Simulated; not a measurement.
Elements on the sites of an ideal bcc lattice, at a guessed lattice constant:

```xyz
16
Lattice="6.8908 0.0000 0.0000 0.0000 6.8908 0.0000 0.0000 0.0000 6.8908" Properties=species:S:1:pos:R:3 pbc="T T T"
Zn    1.7227    1.7227    1.7227
Zn    5.1681    1.7227    1.7227
Zn    1.7227    1.7227    5.1681
Zn    5.1681    5.1681    1.7227
Zn    5.1681    1.7227    5.1681
Ru    3.4454    0.0000    3.4454
Ru    1.7227    5.1681    1.7227
Ru    1.7227    5.1681    5.1681
Ru    5.1681    5.1681    5.1681
Sn    0.0000    0.0000    0.0000
Sn    3.4454    0.0000    0.0000
Sn    0.0000    3.4454    0.0000
Sn    0.0000    0.0000    3.4454
Sn    3.4454    3.4454    0.0000
Sn    0.0000    3.4454    3.4454
Sn    3.4454    3.4454    3.4454
```

Cell and atoms were relaxed without symmetry on coarser meshes and computed once more. Level of theory: DFT PBEsol, scalar-relativistic, plane waves, PAW.

Cutoff 420 eV; k points 5×5×5 on the computed 16-atom cell (Γ-centred); Gaussian smearing, width 0.10 eV; no spin polarisation.

The relaxation ran on 2×2×2 (shifted) and then 3×3×3 k points with a smearing of 0.1 eV, from sites shaken by 0.02 Å.

Problem. What does the relaxation give?

Solution. A volume of 18.44 Å³/atom and no gap on the mesh. It lies 0.03 eV/atom above the elements' standard states (static lattices, no corrections for gases). The atoms leave their sites by 0.71 Å (root mean square) and 1.04 Å at most, and the cell stretches by up to 14.5 % at fixed volume, so the lattice hasn't survived.

```
CELL_PARAMETERS angstrom
6.92680 -0.43965 0.76695
-0.44117 6.65461 0.07396
0.77417 0.08053 6.51686
ATOMIC_POSITIONS crystal
Zn 0.29553 0.28848 0.26455
Zn 0.69582 0.22838 0.19432
Zn 0.21990 0.26943 0.81842
Zn 0.68235 0.85273 0.28402
Zn 0.77466 0.18678 0.60350
Ru 0.43380 0.05983 0.53165
Ru 0.31650 0.69035 0.29680
Ru 0.28231 0.67835 0.79432
Ru 0.70833 0.80649 0.66501
Sn 0.96990 0.91514 0.91252
Sn 0.45259 0.99854 0.95214
Sn 0.02338 0.50671 0.13043
Sn 0.06932 0.95426 0.41934
Sn 0.57268 0.54810 0.98305
Sn 0.99036 0.53215 0.61504
Sn 0.51964 0.48014 0.51726
```

The final mesh leaves forces up to 0.08 eV/Å and stresses up to 0.5 GPa: the relaxation ran on a coarser mesh, so the cell's shape, its bonds and its energy belong partly to that mesh.

Cost: 2 runs of about 4.8 core-minutes in all (earlier runs that led there not counted), on AMD EPYC 9R45 (Zen 5) (shared hosts).